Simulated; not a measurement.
Trial structure of ZnSe, not yet relaxed:

```
Zn Se
1.0
     3.77250    0.00000    0.00000
    -1.88625    3.26708    0.00000
     0.00000    0.00000    8.48001
Zn Se
3 3
Direct
  0.00000 0.50000 0.33333
  0.50000 0.00000 0.00000
  0.50000 0.50000 0.66667
  0.50000 0.50000 0.16667
  0.00000 0.50000 0.83333
  0.50000 0.00000 0.50000
```

These are results of DFT PBE, scalar-relativistic, plane waves, PAW, not measurements. Plane waves to 420 eV, a k mesh through Γ of 6×6×2 on the computed 6-atom cell and Gaussian smearing (0.10 eV); no spin polarisation.

Energies over the elements count from the elements' standard structures at the same level, with no fitted energy shifts.

Q: Estimate its pressure, forces and energy as it stands.

A: The pressure is 19.8 GPa (the mean over three directions, positive in compression), the largest force is 0.00 eV/Å (symmetry fixes the atoms), and the energy is −0.34 eV/atom against the elements. The shortest distance is 2.36 Å.

Q: Is it a good guess?

A: A rough one: relaxing gains about 0.20 eV/atom in 9 ionic steps and ends at −0.545 eV/atom on the finer mesh. The symmetry stays P6_422 (No. 181). The volume per atom grows by 22.2 %, from 17.4 to 21.3 Å³. The shortest distance goes from 2.36 Å (Zn–Se) to 2.52 Å (Zn–Se). Conventional cell: a = 4.016 Å, c = 9.139 Å. Around Zn lie 4 Se at 2.52 Å; Se is surrounded by 4 Zn at 2.52 Å.

The last run used a 12×12×4 mesh (in the run's order of axes) for its 6-atom cell and Gaussian smearing of 0.02 eV. The reference form of Se is held partly by dispersion forces, which this level lacks. The relaxation can't lower the symmetry of the start, and the grade says only how near the guess is to its own end. A structure relaxed within its symmetry needn't be a true minimum.

Wall times with 6 atoms in the input, where recorded: PBE single point, 16 s; PBE cell relaxation (2 runs), 97 s to 3.1 min each. They ran on one thread of Intel Xeon at 2.5 GHz (Skylake/Cascade Lake). Launch command: `dft run input.yaml --threads 1 --pin off --max-ram 2560MiB --backend cpu --events-out ev --progress --plain --runs-dir out`. Each time covers all that its run computed. The hosts were shared, and the program was a development build.
